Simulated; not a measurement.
Mg3Cd2Se5: balancing the decomposition

Computed with DFT PBE, scalar-relativistic, plane waves, PAW. Settings: cutoff 420 eV, Γ-centred meshes spaced at most about 0.3 Å⁻¹ (2π included), Gaussian smearing. No spin polarisation.

The zero of energy is the elements' standard structures at the same level; no fitted shifts are applied.

Temperature and zero-point effects are left out. The reference form of Se is held partly by dispersion forces, which this level lacks.

A trial structure of Mg3Cd2Se5 (reached from: Mg and Cd ordered on rock salt sites; relaxed: space group I4/mmm (No. 139), a = 3.965 Å, c = 28.095 Å) has a formation energy of -0.926 eV/atom. At its composition the lowest mixture among the elements and 15 reference phases computed alike (others may be missing) consists of these:

| phase | source | ΔE_f (eV/atom) |
| --- | --- | --- |
| CdSe (F-43m) | Materials Project | -0.633 |
| MgSe (P6_3mc) | Materials Project | -1.261 |

**Question.** Write the balanced decomposition and find its energy per atom, per formula unit and per mole of formula units.

**Answer.** Balancing Mg, Cd and Se gives Mg3Cd2Se5 → 2 CdSe + 3 MgSe. The left side holds 10 atoms, and the products take 4/10 (CdSe) and 6/10 (MgSe) of them. The mixture therefore lies at 4/10 × (-0.633) + 6/10 × (-1.261) = -1.010 eV/atom. The reaction energy is -1.010 − (-0.926) = -0.084 eV/atom. Times 10 atoms that is -0.840 eV per Mg3Cd2Se5, and times 96.485 it is -81 kJ per mole of Mg3Cd2Se5. Decomposition is downhill, so the trial structure is unstable against this mixture.
